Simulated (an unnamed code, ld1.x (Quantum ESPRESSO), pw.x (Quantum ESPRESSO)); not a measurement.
**Equation-of-state test of one TM potential (Zr (Z = 40))**

* Element: Zr
* Generator: ld1.x (Quantum ESPRESSO) 7.5
* Type: norm-conserving Troullier–Martins (Kleinman–Bylander form)
* Functional: LDA (PW92)
* Relativity: scalar-relativistic
* Frozen core: [Kr]
* Valence charge: 4
* Reference configuration: 4d2 5s2 5p0
* Partial waves: 5p (bound, empty): rc 2.95 bohr; 4d (bound): rc 2.70 bohr; 5s (bound): rc 3.45 bohr
* Local potential: the s channel
* Core correction: Bessel-smoothed model core inside 2.20 bohr

Atomic tests: cutoffs needed: 21 Ry and 30 Ry (the cutoffs (Ry, on a coarse ladder) from which the occupation-weighted sum of valence levels, in a spherical-Bessel basis at the reference potential, stays within 10 and 1 mRy of its value at 400 Ry); ghost test: no extra level below or beside the all-electron valence levels (p, d, s, f tested) (spherical-Bessel basis up to 400 Ry, 20 bohr box); largest excitation error: -301 meV (all-electron minus pseudo) for 4d1 5s0 5p0, out of 7 test configurations.

Crystal test: sc Zr in pw.x 7.5, no spin, 12³ k-points, Fermi–Dirac smearing 0.01 Ry, cutoffs 50/200 Ry. The reference is all-electron LAPW (unnamed code) with the same functional, mesh and smearing; V0 and B0 come from Birch–Murnaghan fits to the pressures at five volumes. Errors are pseudo minus all-electron; Δ is the rms difference of the E(V) curves that follow from these fits, minima aligned, over ±6 % about the mean V0. Mesh and smearing are coarse, so the numbers serve the comparison and aren't converged zero-temperature values; the lattice is a test structure that the element need not adopt.

```tsv
V (Å³/atom)	P all-electron (GPa)	P pseudo (GPa)
21.818	3.91	9.85
22.392	1.66	7.22
22.966	-0.34	4.85
23.540	-2.13	2.71
24.114	-3.72	0.77
```

All-electron: a0 = 2.838 Å (V0 = 22.86 Å³/atom), B0 = 76.9 GPa.

Pseudopotential: mean pressure error (GPa): +5.20. The pressure does not cross zero within the volumes sampled, so no fit is given. The largest radius (3.45 bohr) exceeds half the bond length (2.69 bohr), so the spheres overlap, which is one possible source of error among others. This is a poor potential for the solid.

**Question.** At the middle volume, how do free energy and pressure move when the wave cutoff is lowered (ecutrho kept at four times it)?

**Answer.**

| cutoff (Ry) | shift of F (meV/atom) | shift of P (GPa) |
| --- | --- | --- |
| 22 | +106.7 | -4.91 |
| 30 | +2.5 | -0.04 |
| 40 | +1.1 | -0.01 |

The run at the middle volume (84 k-points, 6 iterations) took about 3.9 s on one core of a shared host (Neoverse-V2, 96 threads, 742 GiB, load 67).
